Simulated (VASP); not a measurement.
Input of a VASP 6.6.1 run:

Contents of POSCAR:

```
MgTe
1.0
    0.0000000000      2.9120281646      2.9754042756
    2.9120281646      0.0000000000      2.9754042756
    2.9120281646      2.9120281646      0.0000000000
Mg Te
1 1
Direct
    0.0000000000      0.0000000000      0.0000000000
    0.5000000000      0.5000000000      0.5000000000
```

The input INCAR.step1:

```
ALGO = Normal
EDIFF = 1E-5
ENCUT = 520
GGA = PE
ISIF = 2
ISMEAR = 0
LASPH = T
LCHARG = F
LREAL = F
LWAVE = T
NBANDS = 11
NELM = 100
PREC = Accurate
SIGMA = 0.01
```

The input INCAR.step2:

```
ALGO = Normal
EDIFF = 1E-7
ENCUT = 520
GGA = PE
HFSCREEN = 0.2079
ISIF = 2
ISMEAR = 0
ISTART = 1
LASPH = T
LCHARG = F
LHFCALC = T
LREAL = F
LWAVE = F
NBANDS = 11
NELM = 100
PREC = Accurate
PRECFOCK = Normal
SIGMA = 0.01
```

File KPOINTS:

```
k-points
0
Gamma
  6 6 6
```

Potentials or basis: VASP PAW PBE potentials, release 64 (Mg, Te).

Launch:

```sh
$ cat potpaw_PBE.64/Mg/POTCAR potpaw_PBE.64/Te/POTCAR > POTCAR
$ cp INCAR.step1 INCAR
$ mpirun -np 1 vasp_std > vasp.out
$ cp INCAR.step2 INCAR
$ mpirun -np 1 vasp_std > vasp.out
```

Question: Predict the pressure.

Answer: 1.6 GPa.

Question: Predict the band gap on the k mesh.

Answer: 0.94 eV, indirect (least direct gap 3.06 eV).

Stress tensor (GPa, compression positive):
```
2.15 0.00 0.00
0.00 2.15 0.00
0.00 0.00 0.44
```

Caveat: the PAW data sets were made with another functional, which shifts forces and pressure a little; spin-orbit coupling is left out, which moves the levels of the heavy elements. A k mesh can miss the band edges.

The HSE06 single point behind this (2 atoms in its input) took 48 min (wall time) on one MPI rank of AMD EPYC 7R13 (Zen 3). The host was shared with other jobs, which can slow a run.
